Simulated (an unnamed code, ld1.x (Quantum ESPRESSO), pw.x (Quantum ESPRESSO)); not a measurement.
## From atom to crystal: TM potential for tantalum

ld1.x (Quantum ESPRESSO) 7.5 input, shortened:

```
&input
   title='Ta', zed=73., rel=1, dft='PW', iswitch=3,
   config='[Xe] 4f14 5d3 6s2 6p0'
 /
 &inputp
   pseudotype=2, tm=.true., lloc=0,
   nlcc=.true., rcore=1.15
 /
3
6P  2  1   0.00   0.00  2.65  2.65  0.0
5D  3  2   3.00   0.00  1.85  1.85  0.0
6S  1  0   2.00   0.00  2.95  2.95  0.0
 &test
   configts(1)='5d3 6s2 6p0'
 /
```

Atomic tests: cutoffs needed: 30 Ry and 35 Ry (the cutoffs (Ry, on a coarse ladder) from which the occupation-weighted sum of valence levels, in a spherical-Bessel basis at the reference potential, stays within 10 and 1 mRy of its value at 400 Ry); ghost test: no extra level below or beside the all-electron valence levels (p, d, s, f tested) (spherical-Bessel basis up to 400 Ry, 20 bohr box); largest excitation error: -227 meV (all-electron minus pseudo) for 5d2 6s0 6p0, out of 7 test configurations.

Crystal test: fcc Ta in pw.x 7.5, no spin, 14³ k-points, Fermi–Dirac smearing 0.01 Ry, cutoffs 50/200 Ry. The reference is all-electron LAPW (unnamed code) with the same functional, mesh and smearing; V0 and B0 come from Birch–Murnaghan fits to the pressures at five volumes. Errors are pseudo minus all-electron; Δ is the rms difference of the E(V) curves that follow from these fits, minima aligned, over ±6 % about the mean V0. Mesh and smearing are coarse, so the numbers serve the comparison and aren't converged zero-temperature values; the lattice is a test structure that the element need not adopt.

All-electron: a0 = 4.141 Å (V0 = 17.76 Å³/atom), B0 = 207.3 GPa.

Task: How far does the potential miss the all-electron equation of state?

Result: mean pressure error (GPa): +5.48; a0 (Å): 4.175; a0 error (%): +0.82; B0 error (%): +3.6; Δ (meV/atom): 20.6. The largest radius (2.95 bohr) exceeds half the bond length (2.77 bohr), so the spheres overlap, which is one possible source of error among others. This is a poor potential for the solid.

| V (Å³/atom) | P all-electron (GPa) | P pseudo (GPa) |
| --- | --- | --- |
| 16.944 | 10.56 | 17.53 |
| 17.390 | 4.48 | 10.61 |
| 17.836 | -0.93 | 4.46 |
| 18.282 | -5.75 | -1.00 |
| 18.728 | -10.03 | -5.86 |

Task: At the middle volume, how do free energy and pressure move when the wave cutoff is lowered (ecutrho kept at four times it)?

Result:

| cutoff (Ry) | shift of F (meV/atom) | shift of P (GPa) |
| --- | --- | --- |
| 22 | +426.8 | -16.54 |
| 30 | +16.7 | -1.12 |
| 40 | +2.4 | -0.06 |

The run at the middle volume (104 k-points, 7 iterations) took about 5.1 s on one core of a shared host (Neoverse-V2, 96 threads, 742 GiB, load 29).
